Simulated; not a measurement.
Method: DFT PBE, scalar-relativistic, plane waves, PAW. All cells share a 420 eV cutoff and Γ-centred k meshes spaced about 0.3 Å⁻¹ or finer (0.25 for metals, 2π included). These runs have no spin polarisation.

This relaxed NiGe₆Pd cell comes from a structure search over trial cells.

```
Ni Ge Pd
1.0
     7.98439    0.00000    0.00000
    -3.99220    6.91469    0.00000
     0.00000    0.00000    2.79830
Ni Ge Pd
1 6 1
Direct
  0.00000 0.00000 0.50000
  0.14397 0.85603 0.00000
  0.14397 0.28794 0.00000
  0.71206 0.85603 0.00000
  0.51108 0.48892 0.00000
  0.51108 0.02215 0.00000
  0.97785 0.48892 0.00000
  0.66667 0.33333 0.50000
```

Q: Is this structure dynamically stable?

A: As far as tested, yes. The phonons at Γ show no imaginary mode. (Phonon run: 6×6×12 k mesh, Gaussian smearing of 0.10 eV.) After random moves of the atoms it relaxes back. Other q points weren't tested. The optical modes at Γ run from 56 to 241 cm⁻¹. Ni is surrounded by 6 Ge at 2.43 Å and 2 Ni at 2.80 Å; Ge on its first site has 2 Ni at 2.43 Å, 2 Ge at 2.54 Å and 2 Ge at 2.80 Å; around Ge on its second site lie 2 Ge at 2.54 Å, 2 Pd at 2.57 Å and 2 Ge at 2.80 Å; Pd has 6 Ge at 2.57 Å and 2 Pd at 2.80 Å.

Spin polarisation was left out, though Ni can carry moments; a magnetic state may lie lower. Phonons of metals hang on the k mesh and the smearing.

Wall times, where recorded: PBE cell relaxation (8 atoms), 2.8 min on one thread; PBE phonon run, 15 min on 3 threads. They ran on Intel Xeon at 2.7 GHz. Launch command of the longer: `dft run input.yaml --threads 3 --pin off --max-ram 7680MiB --backend cpu --events-out ev --progress --plain --runs-dir out`. Each time covers all that its run computed. The hosts were shared, and the program was a development build.
